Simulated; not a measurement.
# LuAs: a single-point run

The task is a single-point run on LuAs. The structure is shown as the input types it.

Program: an electronic-structure code. Level of theory: density functional or hybrid calculation with the settings of its input, plane waves (as first typed). These are calculated values, not measurements.

7 further runs of the same task are left out: 1 for a known fault of the program, 6 that didn't finish.

### 1 The system as given

It takes space group Fm-3m (No. 225, cubic). Conventional cell: a = 5.679 Å, b = 5.679 Å, c = 5.679 Å, α = 90.00°, β = 90.00°, γ = 90.00°. Lu (site symmetry m-3m) has 6 As at 2.84 Å as nearest neighbours. As (site symmetry m-3m) has 6 Lu at 2.84 Å as nearest neighbours.

As a file:

```cif
data_structure
_symmetry_space_group_name_H-M 'P 1'
_symmetry_Int_Tables_number 1
_cell_length_a 4.0154
_cell_length_b 4.0154
_cell_length_c 4.0154
_cell_angle_alpha 60.000
_cell_angle_beta 60.000
_cell_angle_gamma 60.000
_cell_volume 45.78
loop_
_atom_site_label
_atom_site_type_symbol
_atom_site_fract_x
_atom_site_fract_y
_atom_site_fract_z
_atom_site_occupancy
Lu1 Lu 0.00000 0.00000 0.00000 1
As1 As 0.50000 0.50000 0.50000 1
```

### 2 The calculation

input.yaml reads:

```yaml
crystal:
  lattice:
    - [0.0, 2.8392850282, 2.8392850282]
    - [2.8392850282, 0.0, 2.8392850282]
    - [2.8392850282, 2.8392850282, 0.0]
  atoms:
    - { symbol: Lu, position: [0.0, 0.0, 0.0] }
    - { symbol: As, position: [0.5, 0.5, 0.5] }
kpoints:
  mp_grid: { grid: [6, 6, 6] }
hamiltonian:
  xc: r2scan
scf:
  occupations: { method: fermi_dirac, width: 0.02 }
  n_extra_bands: 4
  mixing: { beta: 0.005 }
  max_iter: 58
output:
  forces: true
  stress: true
  eigenvalues: true
```

Launch:

```
dft run input.yaml --threads 4 --pin off --max-ram 3686MiB --backend cpu --events-out ev --progress --plain --runs-dir out
```

What happens when this is run?

The program finished normally. That alone doesn't make the input a sound one.

Look at the input: scf.mixing.beta is 0.005. What could go wrong: mixing too weak. Here it converged all the same; such a setting changes the road, not the converged state.

Run again and compare: delete scf.mixing.beta (the default then holds).

Run times: of two timed runs behind this (inputs of 2 atoms), the shorter needed 1.2 s of wall time and the longer 1.3 s, on 4 threads of Arm Neoverse V2. Among them: r2SCAN single point, 1.2 s. The hosts were shared, so the times are rough. The program was a development build.
